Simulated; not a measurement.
Level of theory: DFT PBE, scalar-relativistic, plane waves, PAW. Settings: cutoff 420 eV, Γ-centred meshes spaced at most about 0.3 Å⁻¹, and about 0.25 Å⁻¹ or finer for metals (2π included), Gaussian smearing. No spin polarisation.

All energies are static (0 K, no zero-point motion).

Two relaxed structures of Ga5Sb3As2:

A.

```xyz
10
Lattice="-2.1321 2.1321 15.0797 2.1321 -2.1321 15.0797 2.1321 2.1321 -15.0797" Properties=species:S:1:pos:R:3 pbc="T T T"
Ga    0.0000    0.0000   18.2579
Ga    0.0000    0.0000    5.9523
Ga    0.0000    0.0000   24.2070
Ga    0.0000    0.0000   11.9015
Ga    0.0000    0.0000    0.0000
Sb    2.1321    0.0000    7.5398
Sb    2.1321    0.0000   13.4926
Sb    2.1321    0.0000    1.5871
As    0.0000    2.1321   10.5153
As    0.0000    2.1321    4.5644
```

B.

```xyz
10
Lattice="-2.1328 2.1328 15.0562 2.1328 -2.1328 15.0562 2.1328 2.1328 -15.0562" Properties=species:S:1:pos:R:3 pbc="T T T"
Ga    0.0000    0.0000   27.3509
Ga    0.0000    0.0000   15.0562
Ga    0.0000    0.0000    2.7616
Ga    0.0000    0.0000   20.9949
Ga    0.0000    0.0000    9.1176
Sb    0.0000    2.1328    4.3534
Sb    2.1328    0.0000    7.5281
Sb    0.0000    2.1328   10.7028
As    2.1328    0.0000   13.6774
As    2.1328    0.0000    1.3788
```

Question: Which arrangement of the elements on these sites is preferred, and by what margin?

Answer: They are level within the accuracy (3 meV/atom apart, with B the lower in these runs). The two share one framework of sites and differ in which element sits where. A has Sb and As ordered on zinc blende sites, space group I-4m2 (No. 119), 27.4 Å³/atom and no gap on its mesh; B has Sb and As ordered on zinc blende sites, space group I-4m2 (No. 119), 27.4 Å³/atom and no gap. Counting As or Sb atoms around Ga (for each partner element, those within 1.25 times its shortest distance or 1.15 times the sum of covalent radii, where it is the nearest in units of that sum or under 1.3), A and B both have Ga 4. Both come from invented guesses. Shaken at random and relaxed again, A came back.

For metals, differences of a few meV/atom aren't resolved. Spin–orbit coupling, which can matter for Sb, is left out. The zero gap of I-4m2 at 27.4 Å³/atom may come from the functional, which often closes small gaps. Cells without such a test can be saddle points.
